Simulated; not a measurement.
Method: DFT PBE, scalar-relativistic, plane waves, PAW. All cells share a 420 eV cutoff and Γ-centred k meshes spaced about 0.3 Å⁻¹ or finer (0.25 for metals, 2π included). No spin polarisation in the final relaxations.

These are static total energies at zero pressure. All come from trial cells, and lower structures may exist.

Task: Which of these relaxed structures of SnH is the lowest in energy?
1.

Space group P4/mmm (No. 123). a = 3.055 Å, b = 3.055 Å, c = 3.963 Å, α = 90.00°, β = 90.00°, γ = 90.00°
| atom | site | symmetry | x | y | z |
| --- | --- | --- | --- | --- | --- |
| Sn | 1d | 4/mmm | 0.5000 | 0.5000 | 0.5000 |
| H | 1c | 4/mmm | 0.5000 | 0.5000 | 0.0000 |

2.

Space group P-3m1 (No. 164). a = 4.727 Å, b = 4.727 Å, c = 5.714 Å, α = 90.00°, β = 90.00°, γ = 120.00°
| atom | site | symmetry | x | y | z |
| --- | --- | --- | --- | --- | --- |
| Sn | 2d | 3m. | 0.6667 | 0.3333 | 0.9291 |
| H | 2d | 3m. | 0.6667 | 0.3333 | 0.6249 |

3.

Space group R-3:H (No. 148). a = 9.133 Å, b = 9.133 Å, c = 16.274 Å, α = 90.00°, β = 90.00°, γ = 120.00°
```
atom  site  symmetry       x       y       z
  Sn    6c        3. 0.3333  0.6667  0.5136
  Sn   18f         1  0.2236  0.2820  0.0508
   H    6c        3. 0.3333  0.6667  0.4068
   H   18f         1  0.3800  0.4781  0.0859
```

Result: 2. It has space group P-3m1 (No. 164); the next, 1, with space group P4/mmm (No. 123), lies 107 meV/atom higher. Counting H atoms around Sn (those within 1.25 times the shortest such distance or 1.15 times the sum of covalent radii), the lowest has Sn 1 and the next has Sn 2. Even the lowest lies +0.20 eV/atom against the elements.

No dispersion correction is applied, so the spacing and binding between layers, chains or molecules are poorly described (P-3m1, R-3), and this can change margins and order among such cells. With hydrogen, zero-point motion can shift such differences by 10 meV/atom or more. A magnetic state wasn't ruled out in cells without spin, among them P4/mmm. With atoms moved at random, P-3m1 came back. Without a clear test, and held by symmetry: P4/mmm and R-3.

Some types were kept out of the candidates beforehand, so the set may lack a known form.

Cost: 6 of the runs behind this (PBE cell relaxation; inputs of 2 to 16 atoms) needed 7.9 s to 11 min of wall time each (median 34 s), on one thread of Intel Xeon Platinum 8259CL (Skylake/Cascade Lake). Launch command: `dft run input.yaml --threads 1 --pin off --max-ram 2560MiB --backend cpu --events-out ev --progress --plain --runs-dir out`. The hosts were shared with other jobs. The program was a development build.
